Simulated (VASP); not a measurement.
Write the native input for VASP 6.6.1 that does the following.

| Item | Value |
| --- | --- |
| Task | relaxation of the atoms |
| Functional | PBEsol |
| Dispersion | D3(BJ) |
| Potentials or basis | VASP PAW PBE potentials, release 64 (Nb_sv, P) |
| Cutoff | 520 eV |
| k mesh | 10 × 7 × 1 |
| Occupations | methfessel-paxton, width 0.1 eV |
| Spin | no spin polarisation |
| Dipole correction | yes |
| Atoms held fixed (from 0) | [0, 1] |
| Further INCAR settings | ALGO = Normal; EDIFF = 1e-06; IBRION = 2; EDIFFG = -0.02; NSW = 90 |

The structure of Nb3P2 (an interface model) lies in POSCAR:

```
Nb3P2
1.0
    1.8633749200      2.6352100400      0.0000000000
   -3.7267498400      2.6352100400      0.0000000000
    0.0000000000      0.0000000000     23.5643390700
Nb P
6 4
Selective dynamics
Direct
    0.0000000000      0.0000000000      0.2970590400  F F F
    0.5000000000      0.5000000000      0.2970590400  F F F
    0.5000000000      1.0000000000      0.3939053900  T T T
    0.0000000000      0.5000000000      0.3939053900  T T T
    0.0000000000      1.0000000000      0.4907559300  T T T
    0.5000000000      0.5000000000      0.4907559300  T T T
    0.5000000000      0.5900000000      0.6138232400  T T T
    0.0000000000      0.9100000000      0.6138232400  T T T
    0.0000000000      0.0900000000      0.7029409600  T T T
    0.5000000000      0.4100000000      0.7029409600  T T T
```

The cell was built by a generator and needn't be a form met in nature.

The input as run:

INCAR

```
SYSTEM = Nb3P2
ALGO = Normal ; DIPOL = 0.5 0.5 0.500
EDIFF = 1E-6 ; EDIFFG = -0.02
ENCUT = 520 ; GGA = PS
IBRION = 2 ; IDIPOL = 3
ISIF = 2 ; ISMEAR = 1
IVDW = 12 ; KPAR = 4
LASPH = .True. ; LCHARG = .False.
LDIPOL = .True. ; LREAL = .False.
LWAVE = .False. ; NELM = 120
NSW = 90 ; PREC = Accurate
SIGMA = 0.1
```

KPOINTS

```
k-points
0
Gamma
  10 7 1
  0 0 0
```

Potentials or basis: VASP PAW PBE potentials, release 64 (Nb_sv, P).

Launch:

```sh
$ cat potpaw_PBE.64/Nb_sv/POTCAR potpaw_PBE.64/P/POTCAR > POTCAR
$ mpirun -np 4 vasp_std > vasp.out
```

It gave:

* Energy gained by relaxing: 60.3 meV/atom
* Ionic steps: 23
* Band gap on the k mesh: none (metal or under the smearing width)
* Dispersion energy per atom: -0.460 eV

Wall time 32 min on 4 MPI ranks on Intel(R) Xeon(R) 6975P-C (Granite Rapids), with other jobs on the host, peak memory 0.68 GiB a rank.
